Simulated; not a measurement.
# BaAu₄: reading a single point

```xyz
5
Lattice="2.9523 5.0752 -0.0040 -2.8940 5.0416 0.0023 -0.0050 -0.0008 4.6523" Properties=species:S:1:pos:R:3 pbc="T T T"
Au    0.0311    3.5485    4.6455
Au   -0.0609    6.6414    0.1549
Ba   -2.8835    5.0310    4.6115
Au    0.0620    5.1115    2.5240
Au    1.1868    2.6277    2.3717
```

Level: r2SCAN, no spin polarisation; 500 eV; 4×4×4 (shifted by 0.5, 0, 0.5 steps) mesh; fermi-dirac occupations (width 0.1 eV); the program, fixed geometry.

**Question.** Is it stable against the elements?

**Answer.** -0.35 eV an atom against the elements' usual phases (free molecules for gases, crystals otherwise, with no correction for O₂ or N₂), so it is bound against them; other compounds may still compete. Relaxing would lower it.

**Question.** Describe some of the short contacts.

**Answer.** Au–Au at 2.64 Å: least valence density 0.46 e/Å³ and ELF 0.26 there. Ba–Au at 3.25 Å: least valence density 0.15 e/Å³ and ELF 0.09 there. These are pseudo-fields; inside the PAW spheres they differ from the all-electron ones.

**Question.** Is there a gap?

**Answer.** It is a metal, with about 1.5 states/eV a cell as the mean within 0.25 eV of the Fermi level.

**Question.** What does the stress say?

**Answer.** The pressure is -2.4 GPa (compression positive), so with the atoms held at these fractions the cell would first shrink; the forces are large, so a full relaxation may end otherwise. The principal stresses -3.4, -2.5, -1.3 GPa differ, so its shape would change too.

**Question.** Where is the largest force?

**Answer.** The largest is on Au4: 1.38 eV/Å, components (-0.37, 0.92, -0.95). It makes 162° with the line to a nearest neighbour, Au1 at 2.64 Å, pointing away from it.

Origin: a cell with a point defect, so it need not be a known compound. Caveats: the k mesh is coarse if the cell is a metal.

Cost: the run behind this (5 atoms in its input) took 62 s of wall time on 2 threads (processor not recorded). The program was a development build.
